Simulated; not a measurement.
# Stability checks on a candidate for Al₃CoNi₂

The structure comes from a generated guess, relaxed at this level; another structure or a mixture of phases may lie lower.

The calculation used an electronic-structure code, DFT PBE, scalar-relativistic, plane waves, PAW. The final run on the 6-atom cell used 420 eV, a Γ-centred 14×14×4 mesh, 0.10 eV smearing and collinear spin.

```cif
data_structure
_symmetry_space_group_name_H-M 'P 1'
_symmetry_Int_Tables_number 1
_cell_length_a 2.8524
_cell_length_b 2.8524
_cell_length_c 8.8099
_cell_angle_alpha 90.000
_cell_angle_beta 90.000
_cell_angle_gamma 90.000
_cell_volume 71.68
loop_
_atom_site_label
_atom_site_type_symbol
_atom_site_fract_x
_atom_site_fract_y
_atom_site_fract_z
_atom_site_occupancy
Al1 Al 0.50000 0.50000 0.00000 1
Al2 Al 0.50000 0.50000 0.33625 1
Al3 Al 0.50000 0.50000 0.66375 1
Co1 Co 0.00000 0.00000 0.50000 1
Ni1 Ni 0.00000 0.00000 0.83120 1
Ni2 Ni 0.00000 0.00000 0.16880 1
```

The zero of energy is the elements' standard structures at the same level; no fitted shifts are applied.

Question: These tests were run: energy against the elements; random kick, then relaxation without symmetry; phonons at Γ; elastic tensor. What do they show?

Answer:

```csv
test,result
energy against the elements,−0.62 eV/atom
"random kick, then relaxation without symmetry",returns
phonons at Γ,lowest optical mode 145 cm⁻¹
elastic tensor,least eigenvalue 59 GPa
```

It fails none of these tests. Whether a mixture of other phases lies lower isn't tested here. Phonons away from Γ weren't computed.

The kick test ran on a coarse mesh. The run for the phonons used a 14×14×4 k mesh and Fermi–Dirac smearing of 0.15 eV. The run for the elastic tensor used a 14×14×4 k mesh and Fermi–Dirac smearing of 0.15 eV.

Wall times, where recorded: PBE single point (6 atoms), 7 s; PBE cell relaxation (2 runs, 6 atoms), 40 s to 2.2 min each; PBE phonon run, 6.3 min; PBE elastic-constant run (6 atoms), 7.5 min. They ran on one thread of Intel Xeon 6975P-C (Granite Rapids). Launch command: `dft run input.yaml --threads 1 --pin off --max-ram 2560MiB --backend cpu --events-out ev --progress --plain --runs-dir out`. Each time covers all that its run computed. The hosts were shared with other jobs. The program was a development build.
